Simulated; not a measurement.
**ZnPt$_{3}$, a known structure type with other elements, at an estimated volume**

```xyz
4
Lattice="3.9847 0.0206 0.0079 0.0206 4.0017 -0.0310 0.0079 -0.0310 3.9976" Properties=species:S:1:pos:R:3 pbc="T T T"
Pt    3.9695    1.8744    2.0477
Pt    2.1017    3.9875    1.9934
Pt    2.0008    1.9355    3.8901
Zn    0.0609    0.0592    0.0762
```

Level: LDA, spin-orbit coupling; 420 eV; 5×5×5 (shifted by 0.5, 0, 0.5 steps) mesh; fermi-dirac occupations (width 0.022 eV); the program, fixed geometry.

The state carries no moments; the state need not be the lowest.

**Question.** What happens at the Fermi level?

**Answer.** It is a metal, with about 3.6 states/eV a cell as the mean within 0.25 eV of the Fermi level, mostly Pt d (81 %).

**Question.** Is the cell too large or too small?

**Answer.** The pressure is -19.2 GPa (compression positive), so with the atoms held at these fractions the cell would first shrink; the forces are large, so a full relaxation may end otherwise. The principal stresses -21.3, -18.6, -17.8 GPa differ, so its shape would change too.

**Question.** How is the charge shared?

**Answer.** Bader charges in e: Zn +0.69, Pt -0.23. In the mean Zn gives up most and Pt takes most.

**Question.** Which atom feels the largest force, and which way?

**Answer.** The largest is on Pt3: 1.16 eV/Å, components (-0.13, 0.49, 1.04). It makes 135° with the line to a nearest neighbour, Pt1 at 2.70 Å, pointing away from it.

Origin: a known structure type with other elements, at an estimated volume, so it need not be a known compound. Caveats: the k mesh is coarse if the cell is a metal; atoms or cell far from equilibrium.

Time and hardware: the run behind this (4 atoms in its input) took 93 s of wall time on 2 threads (processor not recorded). The program was a development build.
